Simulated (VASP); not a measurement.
# Sn: Mössbauer parameters, by potentials

Sn, I4_1/amd (no. 141), 2 atoms in the cell.

| Potentials | Quadrupole splitting of Sn (mm/s) | Time (s) |
|---|---|---|
| Sn_d | -0.350 | 88 |
| Sn | -0.354 | 38 |
| Sn_d_GW | -0.346 | 116 |

## Input of the first row

INCAR:
```
SYSTEM = Sn
  ALGO = Normal
  EDIFF = 1E-7
  ENCUT = 400
  GGA = PE
  ISMEAR = 1
  KPAR = 2
  LASPH = .TRUE.
  LCHARG = .FALSE.
  LEFG = .TRUE.
  LREAL = .FALSE.
  LWAVE = .FALSE.
  NELM = 120
  PREC = Accurate
  QUAD_EFG = -132
  SIGMA = 0.1
```

KPOINTS:
```
k-points
0
Gamma
  15 15 15
```

POSCAR:
```
Sn
1.0
   -2.9401404553      2.9401404553      1.5993019889
    2.9401404553     -2.9401404553      1.5993019889
    2.9401404553      2.9401404553     -1.5993019889
Sn
2
Direct
    0.0000000000      0.0000000000      0.0000000000
    0.7500000000      0.2500000000      0.5000000000
```

Commands:
```
cat potpaw_PBE.64/Sn_d/POTCAR > POTCAR
mpirun -np 2 vasp_std > vasp.out
```

Changes of the last row against the first:
```
- cat potpaw_PBE.64/Sn_d/POTCAR > POTCAR
+ cat potpaw_PBE.64/Sn_d_GW/POTCAR > POTCAR
```

VASP 6.6.1 took 88 s on 2 cores (Intel Xeon Platinum 8259CL @ 2.50GHz (Skylake/Cascade Lake)), a shared host.
